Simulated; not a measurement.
# How settings move the G0W0 gap of Ga2AsP (ordering on zincblende)

Ga2AsP, ordered on the zincblende lattice (P-4m2) with 4 atoms a cell, relaxed with r2SCAN; one-shot G0W0 without spin-orbit coupling. All values are calculated for a non-magnetic cell, which may be hypothetical.

Space group P-4m2 (No. 115). a = 3.931 Å, b = 3.931 Å, c = 5.553 Å, α = 90.00°, β = 90.00°, γ = 90.00°

| atom | site | symmetry | x | y | z |
| --- | --- | --- | --- | --- | --- |
| P | 1a | -4m2 | 0.0000 | 0.0000 | 0.0000 |
| Ga | 2g | 2mm. | 0.0000 | 0.5000 | 0.7585 |
| As | 1c | -4m2 | 0.5000 | 0.5000 | 0.5000 |

Gaps are read over the mesh points alone. G0W0 here is at a finite number of bands, screening cutoff and k mesh, not at the basis limit.

| start | potentials | frequency model | mesh | empty bands | screening cutoff (eV) | Kohn-Sham gap (eV) | G0W0 gap (eV) | rough cost |
| --- | --- | --- | --- | --- | --- | --- | --- | --- |
| PBE | PAW | contour deformation | 4×4×2 | 139 | 80 | 1.08 | 1.57 | 70 core-seconds |
| PBE | PAW | contour deformation | 4×4×2 | 322 | 140 | 1.08 | 1.67 | 6 core-minutes |
| PBE | PAW | contour deformation | 4×4×2 | 593 | 210 | 1.08 | 1.71 | 23 core-minutes |
| HSE06 | PAW | contour deformation | 4×4×2 | 322 | 140 | 1.91 | 2.00 | 10 core-minutes |
| LDA | PAW | contour deformation | 4×4×2 | 322 | 140 | 0.86 | 1.60 | 5 core-minutes |
| r2SCAN | PAW | contour deformation | 4×4×2 | 322 | 140 | 1.55 | 1.84 | 6 core-minutes |
| PBE | PAW | Godby-Needs pole | 4×4×2 | 322 | 140 | 1.08 | 1.66 | 5 core-minutes |
| PBE | PAW | contour deformation | 6×6×4 | 139 | 80 | 1.08 | 1.66 | 9 core-minutes |
| PBE | norm-conserving | contour deformation | 4×4×2 | 322 | 140 | 1.07 | 1.68 | 10 core-minutes |

G0W0 moves the gap on the mesh from 1.08 eV (PBE) to 1.71 eV (Γ to M). Renormalisation factors Z lie between 0.73 and 0.78.

Raising bands and cutoff together moves the gap by +0.10 eV (80 to 140 eV), then +0.04 eV (140 to 210 eV); the last step is still large, so the basis limit isn't reached. Starting from HSE06 (1.91 eV against PBE's 1.08 eV) gives 2.00 eV, +0.33 eV from G0W0@PBE at the same screening cutoff. Starting from LDA (0.86 eV against PBE's 1.08 eV) gives 1.60 eV, -0.07 eV from G0W0@PBE at the same screening cutoff. Starting from r2SCAN (1.55 eV against PBE's 1.08 eV) gives 1.84 eV, +0.17 eV from G0W0@PBE at the same screening cutoff. The Godby-Needs plasmon pole differs from contour deformation by -0.01 eV. A 6×6×4 mesh in place of 4×4×2 changes the opening over PBE by +0.08 eV (the gap on the mesh by +0.09 eV). Norm-conserving potentials (wave cutoff 1143 eV against 420 eV) shift the quasiparticle gap by +0.01 eV and the PBE gap by -0.01 eV. On these meshes the dielectric constant comes out too large, which adds an error that these runs don't bound. r2SCAN runs take a wave cutoff of 500 eV.

With a shallow d shell on the cation, G0W0 converges slowly in bands and cutoff, so these values are in doubt.

Hardware used for the timed runs behind this: 2 threads of Arm Neoverse V1. The hosts were shared with other jobs. The program was a development build.
